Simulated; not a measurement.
This BeBrF structure is the end of a relaxation. The cell was found from a structure generator's guess, not taken from experiment.

Computed with DFT PBE+D3(BJ), scalar-relativistic, plane waves, PAW. Cutoff 420 eV, Γ-centred mesh, Gaussian smearing, no spin polarisation.

```
Be Br F
1.0
     3.17765    0.00000    0.00000
    -1.58882    2.75193    0.00000
     0.00000    0.00000    5.19343
Be Br F
1 1 1
Direct
  0.66667 0.33333 0.84603
  0.33333 0.66667 0.57977
  0.00000 0.00000 0.00931
```

Energies over the elements count from the elements' standard structures at the same level (F₂ as a molecule), with no fitted energy shifts. The references include crystalline Br.

(1) Find its symmetry and describe it.

(2) What is its formation energy per atom?

(3) Is it a metal?

(4) From what recipe could a structure generator have reached it?

Results:

(1) P3m1 (No. 156). Conventional cell: a = 3.178 Å, c = 5.193 Å. Around Be lie 3 F at 2.02 Å and 3 Br at 2.30 Å; around Br lie 3 Be at 2.30 Å; F has 3 Be at 2.02 Å.

(2) −1.423 eV/atom. It lies below the elements, which doesn't yet make it stable against other compounds or structures.

(3) No, the gap on the 9×9×6 mesh is 2.65 eV.

(4) One such recipe: close-packed anion layers stacked AB, next cell at A, with sites between them filled layer by layer (P3m1, No. 156). Other recipes can lead to the same cell.

The last run used a 9×9×6 mesh (in the run's order of axes) for its 3-atom cell and Gaussian smearing of 0.02 eV. Kohn–Sham gaps at this level usually fall short of measured ones. A later test with randomly moved atoms led to a structure 380 meV/atom lower, so this end is a saddle point or a shallow minimum.

Wall time of the runs with 3 atoms in the input, where recorded: PBE+D3(BJ) single point, 0.75 s; PBE+D3(BJ) cell relaxation (2 runs), 8.4 to 14 s each. They ran on one thread of Intel Xeon 6975P-C (Granite Rapids). Launch command: `dft run input.yaml --threads 1 --pin off --max-ram 2048MiB --backend cpu --events-out ev --progress --plain --runs-dir out`. The times give a sense of scale, and aren't a controlled comparison. The hosts were shared, so the times are rough. The program was a development build.
